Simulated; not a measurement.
Computed with DFT PBE, scalar-relativistic, plane waves, PAW. Settings: cutoff 420 eV, Γ-centred meshes spaced at most about 0.3 Å⁻¹ (2π included), Gaussian smearing. No spin polarisation.

These are static total energies at zero pressure.

Question: Order these relaxed structures of Al₃BAs₄ by energy, lowest first, with the energy over the lowest of them.
1.

Space group P-43m (No. 215). a = 5.509 Å, b = 5.509 Å, c = 5.509 Å, α = 90.00°, β = 90.00°, γ = 90.00°
```
atom  site  symmetry       x       y       z
  Al    3c     -42.m  0.5000  0.0000  0.5000
   B    1a      -43m  0.0000  0.0000  0.0000
  As    4e       .3m  0.2277  0.7723  0.7723
```

2.

Space group P3m1 (No. 156). a = 3.882 Å, b = 3.882 Å, c = 12.962 Å, α = 90.00°, β = 90.00°, γ = 120.00°
```json
{"atom": "Al", "site": "1c", "symmetry": "3m.", "x": "0.6667", "y": "0.3333", "z": "0.0117"}
{"atom": "Al", "site": "1c", "symmetry": "3m.", "x": "0.6667", "y": "0.3333", "z": "0.4897"}
{"atom": "Al", "site": "1a", "symmetry": "3m.", "x": "0.0000", "y": "0.0000", "z": "0.7506"}
{"atom": "B", "site": "1a", "symmetry": "3m.", "x": "0.0000", "y": "0.0000", "z": "0.2560"}
{"atom": "As", "site": "1c", "symmetry": "3m.", "x": "0.6667", "y": "0.3333", "z": "0.2046"}
{"atom": "As", "site": "1c", "symmetry": "3m.", "x": "0.6667", "y": "0.3333", "z": "0.6799"}
{"atom": "As", "site": "1a", "symmetry": "3m.", "x": "0.0000", "y": "0.0000", "z": "0.4184"}
{"atom": "As", "site": "1a", "symmetry": "3m.", "x": "0.0000", "y": "0.0000", "z": "0.9410"}
```

3.

Space group P-4m2 (No. 115). a = 3.861 Å, b = 3.861 Å, c = 11.255 Å, α = 90.00°, β = 90.00°, γ = 90.00°
```json
{"atom": "Al", "site": "2e", "symmetry": "2mm.", "x": "0.0000", "y": "0.0000", "z": "0.7350"}
{"atom": "Al", "site": "1b", "symmetry": "-4m2", "x": "0.5000", "y": "0.5000", "z": "0.0000"}
{"atom": "B", "site": "1c", "symmetry": "-4m2", "x": "0.5000", "y": "0.5000", "z": "0.5000"}
{"atom": "As", "site": "2g", "symmetry": "2mm.", "x": "0.5000", "y": "0.0000", "z": "0.8674"}
{"atom": "As", "site": "2g", "symmetry": "2mm.", "x": "0.5000", "y": "0.0000", "z": "0.3993"}
```

Answer: 1 (0 meV/atom), 3 (16 meV/atom), 2 (40 meV/atom). Counting As atoms around Al and B (those within 1.25 times the shortest such distance or 1.15 times the sum of covalent radii; a plus sign parts nearer from farther groups): cell 1 has Al 4, B 4; cell 3 has Al 4, B 4; cell 2 has Al 4, B 1+3. All come from invented guesses. Shaken at random and relaxed again, cell 3 came back.

Cells without such a test can be saddle points. Some structure types and database cells were kept out of the candidates from the start, so a known form may be missing.
